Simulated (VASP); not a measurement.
Here is a VASP 6.6.1 calculation.

INCAR

```
SYSTEM = CoSi2
PREC = Accurate
ENCUT = 520
EDIFF = 1E-7
ISMEAR = 1
SIGMA = 0.1
LREAL = .False.
LASPH = .True.
NELM = 100
ALGO = Normal
ISIF = 2
LWAVE = .False.
LCHARG = .False.
GGA = PE
IBRION = 2
NSW = 60
EDIFFG = -0.01
KPAR = 2
```

Contents of KPOINTS:

```
Automatic mesh
0
Gamma
  13 13 1
  0 0 0
```

Contents of POSCAR:

```
CoSi2
1.0
    3.8402969286      0.0000000000      0.0000000000
   -1.9201484643      3.3257946983      0.0000000000
    0.0000000000      0.0000000000     23.8080000000
Si Co
8 4
Direct
    0.6666666667      0.3333333333      0.2730174731
    0.3333333333      0.6666666667      0.3378696237
    0.0000000000      0.0000000000      0.4027217742
    0.6666666667      0.3333333333      0.4675739247
    0.3333333333      0.6666666667      0.5324260753
    0.0000000000      0.0000000000      0.5972782258
    0.6666666667      0.3333333333      0.6621303763
    0.3333333333      0.6666666667      0.7269825269
    0.0000000000      0.0000000000      0.3054435484
    0.3333333333      0.6666666667      0.4351478495
    0.6666666667      0.3333333333      0.5648521505
    0.0000000000      0.0000000000      0.6945564516
```

Potentials or basis: VASP PAW PBE potentials, release 64 (Si, Co).

Command:

```console
$ cat potpaw_PBE.64/Si/POTCAR potpaw_PBE.64/Co/POTCAR > POTCAR
$ mpirun -np 2 vasp_std > vasp.out
```

Question: What does it give for the energy gained by relaxing?

Answer: 15.3 meV/atom.

Question: What does it give for the band gap on the k mesh?

Answer: None (metal or under the smearing width).

The path:
```
step  energy change (eV)  largest force (eV/Å)  pressure (GPa)
   1              0.0000                0.7973           -3.21
   2             -0.0714                0.5543           -3.07
   3             -0.1094                0.4703           -2.79
   4             -0.1364                0.2896           -2.46
   5             -0.1432                0.1372           -2.17
   6             -0.1539                0.1418           -2.03
   7             -0.1681                0.1626           -1.62
   8             -0.1759                0.0983           -1.52
   9             -0.1796                0.0773           -1.38
  10             -0.1815                0.0578           -1.29
  11             -0.1827                0.0304           -1.16
  12             -0.1828                0.0334           -1.12
  13             -0.1831                0.0248           -1.08
  14             -0.1831                0.0256           -1.07
  15             -0.1832                0.0069           -1.06
```

Spin polarisation is off, so any magnetic state and its effect on volume and gap are missing.

Time and hardware: the PBE relaxation behind this (12 atoms in its input) took 29 min on 2 MPI ranks of Intel Xeon 6975P-C (Granite Rapids). The host was shared with other jobs, which can slow a run.
